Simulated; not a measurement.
Computed with DFT PBE, scalar-relativistic, plane waves, PAW. Settings: cutoff 420 eV, Γ-centred meshes spaced at most about 0.3 Å⁻¹, and about 0.25 Å⁻¹ or finer for metals (2π included), Gaussian smearing. Spin is collinear in cells that carry moments; the others ran without spin or lost their moments.

These are static total energies at zero pressure.

Compare these two cells of Mn3AlN4, each relaxed at this level.

A. (no moments)

```xyz
8
Lattice="-2.1529 2.1529 4.2901 2.1529 -2.1529 4.2901 2.1529 2.1529 -4.2901" Properties=species:S:1:pos:R:3 pbc="T T T"
Mn    2.1529    0.0000    2.1451
Mn    0.0000    2.1529    2.1451
Mn    0.0000    0.0000    4.2901
Al    0.0000    0.0000    0.0000
N     1.0572   -1.0572    5.3858
N    -1.0572    1.0572    5.3858
N     1.0957    1.0957   -1.0957
N     1.0572    1.0572    3.1944
```

B. (opposed, unequal moments (Mn +1.9, Mn -2.3 μB) on the magnetic atoms, averaged by element; signs in the order of the file 0 + + − 0 0 0 0)

```xyz
8
Lattice="-2.1971 2.1971 4.3441 2.1971 -2.1971 4.3441 2.1971 2.1971 -4.3441" Properties=species:S:1:pos:R:3 pbc="T T T"
Al    0.0000    0.0000    0.0000
Mn    2.1971    0.0000    2.1721
Mn    0.0000    2.1971    2.1721
Mn    0.0000    0.0000    4.3441
N     1.1157   -1.1157    5.4410
N    -1.1157    1.1157    5.4410
N     1.0815    1.0815   -1.0969
N     1.1157    1.1157    3.2472
```

Question: Which magnetic state is lower, and by how much?

Answer: B is lower, by 64 meV/atom. The two are one arrangement of atoms in two magnetic states, so this is the energy between those states, with the strain that each brings. A has Mn and Al ordered on zinc blende sites, space group I-42m (No. 121), 9.9 Å³/atom and no gap on its mesh; B has Al and Mn ordered on zinc blende sites, space group I-42m (No. 121), 10.5 Å³/atom and no gap. The lower one is the more open, so pressure narrows the difference. In A, Mn on a site of symmetry -4 is surrounded by 4 N at 1.85 Å; around Al lie 4 N at 1.90 Å; N is surrounded by 3 Mn at 1.85 Å and 1 Al at 1.90 Å; 1 more site not described. In B, Al is surrounded by 4 N at 1.88 Å; Mn on a site of symmetry -4 has 4 N at 1.89 Å; around N lie 1 Al at 1.88 Å and 3 Mn at 1.89–1.92 Å; 1 more site not described. Both come from invented guesses.

The magnetic state reached may not be the lowest.
